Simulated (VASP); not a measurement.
# SiGe (P6_3/mmc) in VASP: further runs

The runs below take SiGe through single point, with PBE.

Program: VASP 6.6.1. These are calculated values, not measurements. Logs are shortened: lines on timing, memory, paths and dates and some standing lists are left out, and cuts for length are marked.

## Step 1: Starting point

It takes space group P6_3/mmc (No. 194, hexagonal). Conventional cell: a = 3.686 Å, b = 3.686 Å, c = 6.131 Å, α = 90.00°, β = 90.00°, γ = 120.00°. Ge (site symmetry -3m) is surrounded by 6 Si at 2.62 Å. Si (site symmetry -6m2) is surrounded by 6 Ge at 2.62 Å.

The cell was built by a generator and needn't be a form met in nature.

## Step 2: Single point, PBE

INCAR reads:

```
SYSTEM = SiGe
PREC = Accurate
ENCUT = 520
EDIFF = 1E-6
ISMEAR = -1
SIGMA = 0.02
LREAL = .FALSE.
LASPH = .TRUE.
NELM = 100
ALGO = Fast
ISIF = 2
LWAVE = .FALSE.
LCHARG = .FALSE.
GGA = PE
NBANDS = 26
```

KPOINTS reads:

```
Automatic mesh
0
G
  6 6 4
  0 0 0
```

POSCAR reads:

```
SiGe
1.0
    3.6862437516      0.0000000000      0.0000000000
   -1.8431218758      3.1923807334      0.0000000000
    0.0000000000      0.0000000000      6.1306785876
Ge Si
2 2
Direct
    0.0000000000      0.0000000000      0.0000000000
    0.0000000000      0.0000000000      0.5000000000
    0.3333333333      0.6666666667      0.2500000000
    0.6666666667      0.3333333333      0.7500000000
```

Potentials or basis: VASP PAW PBE potentials, release 64 (Ge_d, Si).

Started as:

```bash
> cat potpaw_PBE.64/Ge_d/POTCAR potpaw_PBE.64/Si/POTCAR > POTCAR
> mpirun -np 1 vasp_std > vasp.out
```

OUTCAR:

```text
SYSTEM = SiGe
   PREC = Accurate
   ENCUT = 520
   EDIFF = 1E-6
   ISMEAR = -1
   LREAL = .FALSE.
   LASPH = .TRUE.
   NELM = 100
   ISIF = 2
   GGA = PE

 ion  position               nearest neighbor table
   1  0.000  0.000  0.000-   3 2.62   4 2.62   3 2.62   4 2.62   4 2.62   3 2.62
   2  0.000  0.000  0.500-   3 2.62   4 2.62   3 2.62   4 2.62   4 2.62   3 2.62
   3  0.333  0.667  0.250-   1 2.62   2 2.62   1 2.62   2 2.62   1 2.62   2 2.62
   4  0.667  0.333  0.750-   1 2.62   2 2.62   1 2.62   2 2.62   1 2.62   2 2.62

  LATTYP: Found a hexagonal cell.
 ALAT       =     3.6862437516
 C/A-ratio  =     1.6631234939

  Lattice vectors:

 A1 = (   3.6862437516,   0.0000000000,   0.0000000000)
 A2 = (  -1.8431218758,   3.1923807334,   0.0000000000)
 A3 = (   0.0000000000,   0.0000000000,   6.1306785876)

Analysis of symmetry for initial positions (statically):
=====================================================================
 Subroutine PRICEL returns:
 Original cell was already a primitive cell.

 Routine SETGRP: Setting up the symmetry group for a
 hexagonal supercell.

 Subroutine GETGRP returns: Found 24 space group operations
 (whereof 12 operations were pure point group operations)
 out of a pool of 24 trial point group operations.

The static configuration has the point symmetry D_3d.
 The point group associated with its full space group is D_6h.

Analysis of symmetry for dynamics (positions and initial velocities):
=====================================================================
 Subroutine PRICEL returns:
 Original cell was already a primitive cell.

 Routine SETGRP: Setting up the symmetry group for a
 hexagonal supercell.

 Subroutine GETGRP returns: Found 24 space group operations
 (whereof 12 operations were pure point group operations)
 out of a pool of 24 trial point group operations.

The dynamic configuration has the point symmetry D_3d.
 The point group associated with its full space group is D_6h.

 Subroutine INISYM returns: Found 24 space group operations
 (whereof 12 operations are pure point group operations),
 and found     1 'primitive' translations

----------------------------------------------------------------------------------------

                                     Primitive cell

  volume of cell :      72.1452

  direct lattice vectors                    reciprocal lattice vectors
     3.686243752  0.000000000  0.000000000     0.271278859  0.156622922  0.000000000
    -1.843121876  3.192380733  0.000000000     0.000000000  0.313245845  0.000000000
     0.000000000  0.000000000  6.130678588     0.000000000  0.000000000  0.163114080

  length of vectors
     3.686243752  3.686243752  6.130678588     0.313245845  0.313245845  0.163114080

  position of ions in fractional coordinates (direct lattice)
     0.000000000  0.000000000  0.000000000
     0.000000000  0.000000000  0.500000000
     0.333333333  0.666666667  0.250000000
     0.666666667  0.333333333  0.750000000

  ion indices of the primitive-cell ions
   primitive index   ion index
                 1           1
                 2           2
                 3           3
                 4           4

----------------------------------------------------------------------------------------

 KPOINTS: Automatic mesh

Automatic generation of k-mesh.
 Grid dimensions read from file:
 generate k-points for:    6    6    4

 Generating k-lattice:

  Cartesian coordinates                     Fractional coordinates (reciprocal lattice)
     0.045213143  0.026103820  0.000000000     0.166666667  0.000000000  0.000000000
     0.000000000  0.052207641  0.000000000     0.000000000  0.166666667  0.000000000
     0.000000000  0.000000000  0.040778520     0.000000000  0.000000000  0.250000000

  Length of vectors
     0.052207641  0.052207641  0.040778520

  Shift w.r.t. Gamma in fractional coordinates (k-lattice)
     0.000000000  0.000000000  0.000000000

 Subroutine IBZKPT returns following result:
 ===========================================

 Found     21 irreducible k-points:

 Following reciprocal coordinates:
            Coordinates               Weight
  0.000000  0.000000  0.000000      1.000000
  0.166667 -0.000000  0.000000      6.000000
  0.333333 -0.000000  0.000000      6.000000
  0.500000 -0.000000  0.000000      3.000000
  0.166667  0.166667  0.000000      6.000000
  0.333333  0.166667  0.000000     12.000000
[... 13 lines left out ...]
  0.333333  0.166667  0.500000     12.000000
  0.333333  0.333333  0.500000      2.000000
   k-points           NKPTS =     21   k-points in BZ     NKDIM =     21   number of bands    NBANDS=     26
   number of dos      NEDOS =    301   number of ions     NIONS =      4
   total plane-waves  NPLWV =  37632
   dimension x,y,z NGX =    28 NGY =   28 NGZ =   48
   dimension x,y,z NGXF=    56 NGYF=   56 NGZF=   96
   ions per type =               2   2
   NGX,Y,Z   is equivalent  to a cutoff of  12.63, 12.63, 13.02 a.u.
   NGXF,Y,Z  is equivalent  to a cutoff of  25.26, 25.26, 26.03 a.u.
 SYSTEM =  SiGe
   PREC   = accura    normal or accurate (medium, high low for compatibility)
   ISTART =      0    job   : 0-new  1-cont  2-samecut
   ICHARG =      2    charge: 1-file 2-atom 10-const
   ISPIN  =      1    spin polarized calculation?
   LNONCOLLINEAR =      F non collinear calculations
   LSORBIT =      F    spin-orbit coupling
   LASPH  =      T    aspherical Exc in radial PAW
   ENCUT  =  520.0 eV  38.22 Ry    6.18 a.u.   6.85  6.85 11.40*2*pi/ulx,y,z
   NELM   =    100;   NELMIN=  2; NELMDL= -5     # of ELM steps
   EDIFF  = 0.1E-05   stopping-criterion for ELM
   LREAL  =      F    real-space projection
   EDIFFG = 0.1E-04   stopping-criterion for IOM
   NSW    =      0    number of steps for IOM
   IBRION =     -1    ionic relax: 0-MD 1-quasi-New 2-CG
   NFREE  =      0    steps in history (QN), initial steepest desc. (CG)
   ISIF   =      2    stress and relaxation
   ISYM   =      2    0-nonsym 1-usesym 2-fastsym
   POTIM  = 0.5000    time-step for ionic-motion
   TEBEG  =    0.0;   TEEND  =   0.0 temperature during run
   PSTRESS=    0.0 pullay stress
   NELECT =      36.0000    total number of electrons
   NUPDOWN=      -1.0000    fix difference up-down
   EMIN   =  10.00;   EMAX   =-10.00  energy-range for DOS
   EFERMI =   0.00;   METHOD = LEGACY
   ISMEAR =    -1;   SIGMA  =   0.02  broadening in eV -4-tet -1-fermi 0-gaus
   EFERMI_NEDOS =   21; number of points for ismear=-14 and -15
   IALGO  =     68    algorithm
   IMIX   =      4    mixing-type and parameters
     AMIX     =   0.40;   BMIX     =  1.00
     AMIX_MAG =   1.60;   BMIX_MAG =  1.00
  volume/ion in A,a.u.               =      18.04       121.71
  Fermi-wavevector in a.u.,A,eV,Ry     =   1.298494  2.453798 22.940597  1.686086
  Thomas-Fermi vector in A             =   2.429819
   LORBIT       =      0    0 simple, 1 ext, 2 COOP (PROOUT), +10 PAW based schemes
   GGA     = PE    functional components
   LHFCALC =     F    Hartree Fock is set to
   AEXX    =    0.0000 exact exchange contribution
   IVDW    =     0    specifies the selected vdW correction
   LEPSILON=     F    determine dielectric tensor
   LRPA    =     F    only Hartree local field effects (RPA)
 non-spin polarized calculation
 RMM-DIIS sequential band-by-band and
  energy-cutoff  :      520.00
  volume of cell :       72.15
 maximum number of plane-waves:      1965
 NGX is ok and might be reduce to    28
   NGX = 13   NGY = 13   NGZ = 23

 number of electron      36.0000026 magnetization

 Free energy of the ion-electron system (eV)
  ---------------------------------------------------
  ext. energy  EPLUGINS =         0.00000000
  ---------------------------------------------------
  free energy    TOTEN  =       -18.32680506 eV

  energy without entropy =      -18.32543597  energy(sigma->0) =      -18.32612051

 E-fermi :   7.2276     XC(G=0): -10.7673

 val. band max:        7.0780881021   @ k =   0.1667   0.1667   0.2500
 cond. band min:       7.2453395046   @ k =   0.1667  -0.0000   0.0000
 fundamental gap:      0.1672514025
 Fermi energy:         7.2275572158

 k-point     1 :       0.0000    0.0000    0.0000
  band No.  band energies     occupation
      1     -17.4590      2.00000
      2     -17.4336      2.00000
      3     -17.4336      2.00000
      4     -17.4071      2.00000
      5     -17.4071      2.00000
      6     -17.3889      2.00000
[... 18 lines left out ...]
     25      12.1563      0.00000
     26      12.2886      0.00000

 k-point     2 :       0.1667   -0.0000    0.0000
  band No.  band energies     occupation
      1     -17.4574      2.00000
      2     -17.4368      2.00000
      3     -17.4339      2.00000
      4     -17.4086      2.00000
      5     -17.4066      2.00000
      6     -17.3894      2.00000
[... 18 lines left out ...]
     25      12.3806      0.00000
     26      13.1629      0.00000

 k-point     3 :       0.3333   -0.0000    0.0000
  band No.  band energies     occupation
      1     -17.4544      2.00000
      2     -17.4430      2.00000
      3     -17.4346      2.00000
      4     -17.4116      2.00000
      5     -17.4060      2.00000
      6     -17.3901      2.00000
[... 18 lines left out ...]
     25      14.7428      0.00000
     26      15.7599      0.00000

 k-point     4 :       0.5000   -0.0000    0.0000
  band No.  band energies     occupation
      1     -17.4532      2.00000
      2     -17.4459      2.00000
      3     -17.4351      2.00000
      4     -17.4132      2.00000
      5     -17.4060      2.00000
      6     -17.3905      2.00000
[... 18 lines left out ...]
     25      14.6351      0.00000
     26      15.7246      0.00000
[... 409 lines left out ...]
      1     -17.4253      2.00000
      2     -17.4253      2.00000
      3     -17.4209      2.00000
      4     -17.4209      2.00000
      5     -17.4162      2.00000
      6     -17.4162      2.00000
[... 18 lines left out ...]
     25      13.2513      0.00000
     26      13.2513      0.00000

 k-point    20 :       0.3333    0.1667    0.5000
  band No.  band energies     occupation
      1     -17.4280      2.00000
      2     -17.4280      2.00000
      3     -17.4218      2.00000
      4     -17.4218      2.00000
      5     -17.4137      2.00000
      6     -17.4137      2.00000
[... 18 lines left out ...]
     25      15.0915      0.00000
     26      15.0915      0.00000

 k-point    21 :       0.3333    0.3333    0.5000
  band No.  band energies     occupation
      1     -17.4266      2.00000
      2     -17.4266      2.00000
      3     -17.4243      2.00000
      4     -17.4243      2.00000
      5     -17.4125      2.00000
      6     -17.4125      2.00000
[... 18 lines left out ...]
     25      14.7742      0.00000
     26      14.7747      0.00000

------------------------ aborting loop because EDIFF is reached ----------------------------------------

  FORCE on cell =-STRESS in cart. coord.  units (eV):
  Direction    XX          YY          ZZ          XY          YZ          ZX
  --------------------------------------------------------------------------------------
  -------------------------------------------------------------------------------------
  Total        0.2261997      0.2261997      1.6406683     -0.0000000      0.0000000      0.0000000
  in kB        5.0233715      5.0233715     36.4354471     -0.0000000      0.0000000      0.0000000
  external PRESSURE =      15.4940634 kB  Pullay stress =       0.0000000 kB

 VOLUME and BASIS-vectors are now :
 -----------------------------------------------------------------------------
  energy-cutoff  :      520.00
  volume of cell :       72.15
      direct lattice vectors                 reciprocal lattice vectors
     3.686243752  0.000000000  0.000000000     0.271278859  0.156622922  0.000000000
    -1.843121876  3.192380733  0.000000000     0.000000000  0.313245845  0.000000000
     0.000000000  0.000000000  6.130678588     0.000000000  0.000000000  0.163114080

 POSITION                                       TOTAL-FORCE (eV/Angst)
 -----------------------------------------------------------------------------------
      0.00000      0.00000      0.00000         0.000000      0.000000      0.000000
      0.00000      0.00000      3.06534         0.000000      0.000000      0.000000
     -0.00000      2.12825      1.53267         0.000000      0.000000     -0.000000
      1.84312      1.06413      4.59801        -0.000000     -0.000000     -0.000000
 -----------------------------------------------------------------------------------
    total drift:                               -0.000000      0.000000      0.000000

  FREE ENERGIE OF THE ION-ELECTRON SYSTEM (eV)
  ---------------------------------------------------
  free  energy   TOTEN  =       -18.3268050556 eV

  energy  without entropy=      -18.3254359743  energy(sigma->0) =      -18.32612051
```

Run time: 28 s. Hardware: 1 thread of AMD EPYC 7R13 (Zen 3), shared host; peak memory 0.16 GiB.

Results:

```
Free energy            : -18.3268 eV
Pressure               : 1.5 GPa
Band gap on the k mesh : none (metal or under the smearing width)
```

Stress tensor (GPa, compression positive):
```
0.50 0.00 0.00
0.00 0.50 0.00
0.00 0.00 3.64
```

## Step 3: Single point, PBE

INCAR reads:

```
SYSTEM = SiGe
  PREC = Accurate
  ENCUT = 520
  EDIFF = 1E-7
  ISMEAR = -1
  SIGMA = 0.02
  LREAL = .False.
  LASPH = .True.
  NELM = 100
  ALGO = Normal
  ISIF = 2
  LWAVE = .False.
  LCHARG = .False.
  GGA = PE
  NBANDS = 26
```

KPOINTS reads:

```
Automatic mesh
0
Gamma
  6 6 4
  0 0 0
```

POSCAR is that of step 2.

Potentials or basis: VASP PAW PBE potentials, release 64 (Ge_d, Si).

Started as:

```bash
> cat potpaw_PBE.64/Ge_d/POTCAR potpaw_PBE.64/Si/POTCAR > POTCAR
> mpirun -np 1 vasp_std > vasp.out
```

Run time: 29 s. Hardware: 1 thread of AMD EPYC 7R13 (Zen 3), shared host; peak memory 0.16 GiB.

Results (log left out):

- Free energy: -18.3268 eV
- Pressure: 1.6 GPa
- Band gap on the k mesh: none (metal or under the smearing width)

Stress tensor (GPa, compression positive):
```
0.59 0.00 0.00
0.00 0.59 0.00
0.00 0.00 3.73
```

Levels at points of the mesh, in eV from the Fermi level:
```csv
k point,band 16,band 17,band 18,band 19,band 20,band 21
"(0.00, 0.00, 0.00)",0.40,0.44,1.18,1.18,2.86,2.86
"(0.50, 0.00, 0.00)",-4.67,-2.87,0.53,0.87,1.04,1.59
"(0.00, 0.00, 0.50)",0.21,0.21,0.21,2.05,2.05,3.21
"(0.50, 0.00, 0.50)",-1.89,-1.64,-1.64,-1.44,-1.44,2.36
```
